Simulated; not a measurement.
All numbers below come from DFT PBE, scalar-relativistic, plane waves, PAW. All cells share a 420 eV cutoff and Γ-centred k meshes spaced at most about 0.3 Å⁻¹ (about 0.25 or finer for metals, 2π included). No spin polarisation.

All energies are static (0 K, no zero-point motion).

Compare these two cells of MgCd2SeS2, each relaxed at this level.

A.

```
Mg Cd Se S
1.0
     5.14158    0.00000    0.00000
     0.00000    5.14158    0.00000
     0.00000    0.00000    5.55182
Mg Cd Se S
1 2 1 2
Cartesian
  0.0000 0.0000 2.7759
  2.5708 2.5708 1.4366
  2.5708 2.5708 4.1152
  0.0000 0.0000 0.0000
  0.0000 2.5708 0.0000
  2.5708 0.0000 0.0000
```

B.

```
Mg Cd Se S
1.0
     5.27335    0.00000    0.00000
     0.00000    5.27335    0.00000
     0.00000    0.00000    5.45232
Mg Cd Se S
1 2 1 2
Direct
  0.00000 0.00000 0.00000
  0.00000 0.50000 0.50000
  0.50000 0.00000 0.50000
  0.00000 0.00000 0.50000
  0.50000 0.50000 0.75866
  0.50000 0.50000 0.24134
```

**Question.** Which placement of the atoms is lower in energy, and by how much?

**Answer.** B is lower, by 49 meV/atom. The two share one framework of sites and differ in which element sits where. A has space group P4/mmm (No. 123), 24.5 Å³/atom and no gap on its mesh; B has space group P4/mmm (No. 123), 25.3 Å³/atom and no gap. Counting S or Se atoms around Cd and Mg (for each partner element, those within 1.25 times its shortest distance or 1.15 times the sum of covalent radii, where it is the nearest in units of that sum or under 1.3; a plus sign parts groups by distance over the sum of covalent radii; the shortest distance is added where it exceeds 1.18 times the sum of covalent radii), A has Mg 2, Cd 4 from 2.9 Å and B has Mg 2, Cd 2+4. The lower one is the more open, so pressure narrows the difference. In A, Mg has 2 Se at 2.78 Å; around Cd lie 1 Cd at 2.68 Å, 1 Cd at 2.87 Å and 4 S at 2.94 Å; Se has 4 S at 2.57 Å and 2 Mg at 2.78 Å; around S lie 2 Se at 2.57 Å and 4 Cd at 2.94 Å. In B, Mg is surrounded by 2 Se at 2.73 Å; around Cd lie 2 Se at 2.64 Å and 4 S at 2.99 Å; Se is surrounded by 4 Cd at 2.64 Å and 2 Mg at 2.73 Å; around S lie 1 S at 2.63 Å, 1 S at 2.82 Å and 4 Cd at 2.99 Å. Both come from invented guesses. The lowest form computed isn't among them: it has space group P-4m2 (No. 115), 26.3 Å³/atom and lies 0.52 eV/atom below the best shown.

The zero gap of P4/mmm at 25.3 Å³/atom may come from the functional, which often closes small gaps.
